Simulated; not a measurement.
Level of theory: DFT PBE, scalar-relativistic, plane waves, PAW. All cells share a 420 eV cutoff and Γ-centred k meshes spaced at most about 0.3 Å⁻¹ (about 0.25 or finer for metals, 2π included). No spin polarisation.

Temperature and zero-point effects are left out.

Compare these two cells of GaS5, each relaxed at this level.

A.

Space group I4/mmm (No. 139). a = 7.161 Å, b = 7.161 Å, c = 4.777 Å, α = 90.00°, β = 90.00°, γ = 90.00°
| atom | site | symmetry | x | y | z |
| --- | --- | --- | --- | --- | --- |
| Ga | 2a | 4/mmm | 0.0000 | 0.0000 | 0.0000 |
| S | 8h | m.2m | 0.7553 | 0.7553 | 0.0000 |
| S | 2b | 4/mmm | 0.0000 | 0.0000 | 0.5000 |

B.

Space group I-4 (No. 82). a = 6.852 Å, b = 6.852 Å, c = 5.098 Å, α = 90.00°, β = 90.00°, γ = 90.00°
```
atom  site  symmetry       x       y       z
  Ga    2c      -4..  0.0000  0.5000  0.2500
   S    8g         1  0.2302  0.7185  0.4567
   S    2a      -4..  0.0000  0.0000  0.0000
```

Problem. Which is lower in energy, and by how much?

Solution. B is lower, by 70 meV/atom. A has space group I4/mmm (No. 139), 20.4 Å³/atom and no gap on its mesh; B has space group I-4 (No. 82), 19.9 Å³/atom and no gap. Counting S atoms around Ga (those within 1.25 times the shortest such distance or 1.15 times the sum of covalent radii), A has Ga 6 and B has Ga 4. A holds S–S chains (shortest 2.39 Å); B holds S–S units of three or more atoms (shortest 2.39 Å). Even the lower one lies +0.21 eV/atom against the reference forms of the elements (uncorrected), so neither is stable at this level. In A, Ga is surrounded by 6 S at 2.39–2.48 Å; S on a site of symmetry m2m has 2 S at 2.39 Å, 1 Ga at 2.48 Å and 1 S at 2.59 Å; S on a site of symmetry 4/mmm has 2 Ga at 2.39 Å and 4 S at 2.59 Å. In B, Ga is surrounded by 4 S at 2.42 Å; S on a site of symmetry 1 has 1 S at 2.39 Å, 1 Ga at 2.42 Å and 2 S at 2.60 Å; S on a site of symmetry -4 is surrounded by 4 S at 2.39 Å. Both come from invented guesses.

In I4/mmm, I-4 an odd number of electrons in the primitive cell allows no gap without spin; a larger cell or a magnetic state could open one. Cells relaxed within their symmetry can be saddle points.
